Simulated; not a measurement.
Relaxed sheet of LaSi₂:

```
CELL_PARAMETERS angstrom
3.85821 0.00000 0.00000
-1.92910 3.34130 0.00000
0.00000 0.00000 30.00000
ATOMIC_POSITIONS crystal
La 0.00000 0.00000 0.57456
Si 0.33333 0.66667 0.50744
Si 0.66667 0.33333 0.48466
```

Theory: DFT PBE+D3(BJ), scalar-relativistic, plane waves, PAW. Settings: cutoff 420 eV, Γ-centred mesh 12×12×1 on the computed 3-atom cell, Gaussian smearing of 0.10 eV; no spin polarisation. The sheet is isolated along c (Coulomb cut-off).

Atoms relax at each strain; gaps are the least on the k mesh and, where one was run, the band path; stress is positive in compression; a small gap beside an unstrained semimetal counts as not resolved, since a crossing can lie between the k points. Unstrained, the gap is none (metal or semimetal) and the thickness 2.697 Å.

Q: How does it respond to biaxial strain?

A: 
```tsv
strain (%)	ΔE (meV/cell)	σxx (N/m)	σyy (N/m)	gap	thickness (Å)
-4	127.5	4.00	4.00	none (metal or semimetal)	2.863
-2	31.9	1.97	1.97	none (metal or semimetal)	2.778
+2	29.7	-1.75	-1.75	none (metal or semimetal)	2.618
+4	110.5	-2.94	-2.94	none (metal or semimetal)	2.483
+7	248.2	-2.69	-2.69	none (metal or semimetal)	2.047
```

Spin-orbit coupling is left out, which matters for the bands of heavy elements. Empty f levels come out too low without a Hubbard U and can form the conduction band's edge or flat bands above it. The sheet is a generated trial structure of the MX2ene type, which may not exist.

The stresses at ±2 % give slopes of 93 (xx) and 93 N/m (yy), which are C11 + C12 and C22 + C12 of the sheet. The energy agrees: (ΔE₊ + ΔE₋)/(ε²·A) with A = 12.89 Å² is 191 N/m, against their sum of 186 N/m.

Wall times with 3 atoms in the input, where recorded: PBE+D3(BJ) relaxation (5 runs), 32 to 49 s each; PBE+D3(BJ) cell relaxation, 35 s. They ran on 2 threads of Arm Neoverse V2. Launch command: `dft run input.yaml --threads 2 --pin off --max-ram 5632MiB --backend cpu --events-out ev --progress --plain --runs-dir out`. Each time covers all that its run computed. The hosts were shared, and the program was a development build.
